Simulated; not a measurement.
Base run

Input (lattice in Å, positions in fractions of it)
```yaml
crystal:
  lattice:
    - [0, 3.135, 3.135]
    - [3.135, 0, 3.135]
    - [3.135, 3.135, 0]
  atoms:
    - { symbol: Hg, position: [0, 0, 0] }
    - { symbol: Se, position: [0.25, 0.25, 0.25] }
kpoints:
  mp_grid: { grid: [6, 6, 6] }
hamiltonian:
  xc: r2scan
  pseudopotentials:
    kind: all_electron
    nuclear_model: point
    lapw: { basis_error: "0.25 meV" }
scf:
  occupations: { method: fermi_dirac, width: 0.02 }
  convergence: { dr2_threshold: "1e-9 eV" }
  max_iter: 300
output:
  forces: true
  stress: true
  eigenvalues: true
```

The calculation used a development build, r²SCAN, all-electron LAPW, point nucleus.

It gives a pressure of -1.85 GPa.

Problem. What changes with a first-order correction from the scalar-relativistic equation to Dirac's equation for the inner shells Hg 4p, Hg 4d, Se 3p and those below them?

Solution. The pressure rises by 0.02 GPa.

The k-mesh is modest, so these values aren't fully converged in k.
